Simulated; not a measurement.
# Ga₅SiTe₂, before and after

This trial cell of Ga₅SiTe₂ was written down by chemical analogy (P-42m, No. 111). Its size is a guess.

start.cif

```cif
data_structure
_symmetry_space_group_name_H-M 'P-42m'
_symmetry_Int_Tables_number 111
_cell_length_a 5.5300
_cell_length_b 5.5300
_cell_length_c 5.5300
_cell_angle_alpha 90.000
_cell_angle_beta 90.000
_cell_angle_gamma 90.000
_cell_volume 169.11
loop_
_atom_site_label
_atom_site_type_symbol
_atom_site_symmetry_multiplicity
_atom_site_Wyckoff_symbol
_atom_site_fract_x
_atom_site_fract_y
_atom_site_fract_z
_atom_site_occupancy
Ga1 Ga 4 n 0.75000 0.25000 0.75000 1
Ga2 Ga 1 d 0.50000 0.50000 0.00000 1
Si1 Si 1 a 0.00000 0.00000 0.00000 1
Te1 Te 2 f 0.50000 0.00000 0.50000 1
```

Theory: DFT PBE, scalar-relativistic, plane waves, PAW. Cutoff 420 eV, Gaussian smearing, Γ-centred meshes. Cell and atoms relax first on a coarse mesh, the cell is then made exact in the group found at 0.06 to 0.08 Å, and last on a converged mesh; the steps can't lower the symmetry of their start. No spin polarisation.

end.cif

```cif
data_structure
_symmetry_space_group_name_H-M 'P-42m'
_symmetry_Int_Tables_number 111
_cell_length_a 6.0063
_cell_length_b 6.0063
_cell_length_c 6.0970
_cell_angle_alpha 90.000
_cell_angle_beta 90.000
_cell_angle_gamma 90.000
_cell_volume 219.95
loop_
_atom_site_label
_atom_site_type_symbol
_atom_site_symmetry_multiplicity
_atom_site_Wyckoff_symbol
_atom_site_fract_x
_atom_site_fract_y
_atom_site_fract_z
_atom_site_occupancy
Ga1 Ga 4 n 0.75215 0.24785 0.79119 1
Ga2 Ga 1 d 0.50000 0.50000 0.00000 1
Si1 Si 1 a 0.00000 0.00000 0.00000 1
Te1 Te 2 f 0.50000 0.00000 0.50000 1
```

The symmetry stays P-42m (No. 111). The volume per atom grows by 30.1 %, from 21.1 to 27.5 Å³. The shortest distance goes from 2.39 Å (Ga–Si, Ga–Te and Ga–Ga) to 2.46 Å (Ga–Si).

For Ga₅SiTe₂, the volume per atom is 27.49 Å³ and the density is 4.77 g/cm³. The energy over the elements is −0.07 eV/atom. The gap on the 6×6×6 mesh of the 8-atom cell is 0 eV (a metal).

The zero of energy is the elements' standard structures at the same level; no fitted shifts are applied. Whether it is stable depends on the other phases of the system, which aren't compared here.

The last run used Gaussian smearing of 0.10 eV. Spin–orbit coupling, which can matter for Te, is left out. An odd number of electrons in the primitive cell allows no gap without spin; a larger cell or a magnetic state could open one. The cell is a metal run without spin; a magnetic state may lie lower. The reference form of Te is held partly by dispersion forces, which this level lacks. A later test with randomly moved atoms came back to the same energy, though modes that don't fit the test's cell weren't probed.

Of two of the runs behind this (PBE cell relaxation; inputs of 8 atoms), the shorter took 30 s of wall time and the longer 2.7 min, on one thread of Intel Xeon 6975P-C (Granite Rapids). Launch command: `dft run input.yaml --threads 1 --pin off --max-ram 2560MiB --backend cpu --events-out ev --progress --plain --runs-dir out`. The hosts were shared, and the program was a development build.
